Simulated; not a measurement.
Computed with DFT PBE, scalar-relativistic, plane waves, PAW. All cells share a 420 eV cutoff and Γ-centred k meshes spaced about 0.3 Å⁻¹ or finer (0.25 for metals, 2π included). No spin polarisation.

Temperature and zero-point effects are left out.

Two forms of Ga₂Te₂Pd were relaxed alike.

A.

```cif
data_structure
_symmetry_space_group_name_H-M 'P6_3/mmc'
_symmetry_Int_Tables_number 194
_cell_length_a 4.4243
_cell_length_b 4.4243
_cell_length_c 15.7302
_cell_angle_alpha 90.000
_cell_angle_beta 90.000
_cell_angle_gamma 120.000
_cell_volume 266.65
loop_
_atom_site_label
_atom_site_type_symbol
_atom_site_symmetry_multiplicity
_atom_site_Wyckoff_symbol
_atom_site_fract_x
_atom_site_fract_y
_atom_site_fract_z
_atom_site_occupancy
Ga1 Ga 4 e 0.00000 0.00000 0.32997 1
Te1 Te 4 f 0.33333 0.66667 0.09553 1
Pd1 Pd 2 a 0.00000 0.00000 0.50000 1
```

B.

```cif
data_structure
_symmetry_space_group_name_H-M 'P-3m1'
_symmetry_Int_Tables_number 164
_cell_length_a 4.4747
_cell_length_b 4.4747
_cell_length_c 7.7246
_cell_angle_alpha 90.000
_cell_angle_beta 90.000
_cell_angle_gamma 120.000
_cell_volume 133.95
loop_
_atom_site_label
_atom_site_type_symbol
_atom_site_symmetry_multiplicity
_atom_site_Wyckoff_symbol
_atom_site_fract_x
_atom_site_fract_y
_atom_site_fract_z
_atom_site_occupancy
Ga1 Ga 2 c 0.00000 0.00000 0.33937 1
Te1 Te 2 d 0.33333 0.66667 0.19295 1
Pd1 Pd 1 a 0.00000 0.00000 0.00000 1
```

Question: Which is lower in energy, and by how much?

Answer: They are level within the accuracy (4 meV/atom apart, with B the lower in these runs). A has space group P6_3/mmc (No. 194), 26.7 Å³/atom and no gap on its mesh; B has space group P-3m1 (No. 164), 26.8 Å³/atom and no gap. In A, Ga is surrounded by 1 Ga at 2.52 Å, 1 Pd at 2.67 Å and 3 Te at 2.81 Å; Te is surrounded by 3 Ga at 2.81 Å and 3 Pd at 2.96 Å; around Pd lie 2 Ga at 2.67 Å and 6 Te at 2.96 Å. In B, Ga is surrounded by 1 Ga at 2.48 Å, 1 Pd at 2.62 Å and 3 Te at 2.82 Å; Te has 3 Ga at 2.82 Å and 3 Pd at 2.98 Å; Pd has 2 Ga at 2.62 Å and 6 Te at 2.98 Å. Both come from trial cells of a structure search, whose lowest cell (Cmmm, 24.0 Å³/atom) lies 46 meV/atom below the lower of the two.

For metals, differences of a few meV/atom aren't resolved. Spin–orbit coupling, which can matter for Te, is left out. The zero gap of P6_3/mmc may come from the functional, which often closes small gaps, or the cell may be a true semimetal. Trial moments fell under 0.15 μB along the way in P6_3/mmc and P-3m1; another start might hold them. Cells relaxed within their symmetry can be saddle points. Some types were kept out of the candidates beforehand, so the set may lack a known form.

Wall time of the runs with 5 to 10 atoms in the input, where recorded: PBE single point (2 runs), 13 to 28 s each; PBE cell relaxation (3 runs), 80 s to 3.9 min each. They ran on one thread of Intel Xeon Platinum 8488C (Sapphire Rapids). Launch command: `dft run input.yaml --threads 1 --pin off --max-ram 2560MiB --backend cpu --events-out ev --progress --plain --runs-dir out`. Each time covers all that its run computed. The hosts were shared, and the program was a development build.
